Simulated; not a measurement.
Structure relaxation of CuGe3

Computed with DFT PBE, scalar-relativistic, plane waves, PAW. Cutoff 420 eV, Γ-centred k mesh, Gaussian smearing, no spin polarisation in the final step.

CuGe3 was placed on the A15 structure type (Pm-3n, No. 223), with Cu in place of Si, Ge in place of Cr, at a guessed volume.

```yaml
crystal:
  lattice:
    - [5.15274, 0.00000, 0.00000]
    - [0.00000, 5.15274, 0.00000]
    - [0.00000, 0.00000, 5.15274]
  atoms:
    - { symbol: Cu, position: [0.00000, 0.00000, 0.00000] }
    - { symbol: Cu, position: [0.50000, 0.50000, 0.50000] }
    - { symbol: Ge, position: [0.00000, 0.50000, 0.25000] }
    - { symbol: Ge, position: [0.00000, 0.50000, 0.75000] }
    - { symbol: Ge, position: [0.25000, 0.00000, 0.50000] }
    - { symbol: Ge, position: [0.75000, 0.00000, 0.50000] }
    - { symbol: Ge, position: [0.50000, 0.75000, 0.00000] }
    - { symbol: Ge, position: [0.50000, 0.25000, 0.00000] }
```

Cell and atoms relax at zero pressure; the relaxation can't lower the symmetry of the start.

Energies over the elements count from the elements' standard structures at the same level, with no empirical corrections.

(1) Which crystal results?

(2) What are its volume, energy, density and gap?

Results:

(1) It keeps Pm-3n (No. 223). The result has the A15 structure. Conventional cell: a = 5.222 Å. Cu is coordinated by 12 Ge at 2.92 Å; Ge is coordinated by 2 Ge at 2.61 Å, 4 Cu at 2.92 Å and 8 Ge at 3.20 Å.

```cif
data_structure
_symmetry_space_group_name_H-M 'Pm-3n'
_symmetry_Int_Tables_number 223
_cell_length_a 5.2224
_cell_length_b 5.2224
_cell_length_c 5.2224
_cell_angle_alpha 90.000
_cell_angle_beta 90.000
_cell_angle_gamma 90.000
_cell_volume 142.43
loop_
_atom_site_label
_atom_site_type_symbol
_atom_site_symmetry_multiplicity
_atom_site_Wyckoff_symbol
_atom_site_fract_x
_atom_site_fract_y
_atom_site_fract_z
_atom_site_occupancy
Cu1 Cu 2 a 0.00000 0.00000 0.00000 1
Ge1 Ge 6 c 0.00000 0.50000 0.25000 1
```

(2) The volume per atom is 17.80 Å³ and the density is 6.56 g/cm³. The energy over the elements is 0.35 eV/atom. The gap on the 8×8×8 mesh is 0 eV (a metal).

The final run used a 8×8×8 mesh on its 8-atom cell and 0.10 eV smearing. The k mesh leaves about 4 meV/atom of noise in metals. A structure relaxed within its symmetry needn't be a true minimum.

Cost: 2 runs of about 2.1 core-minutes in all, on Arm Neoverse V1 (shared hosts).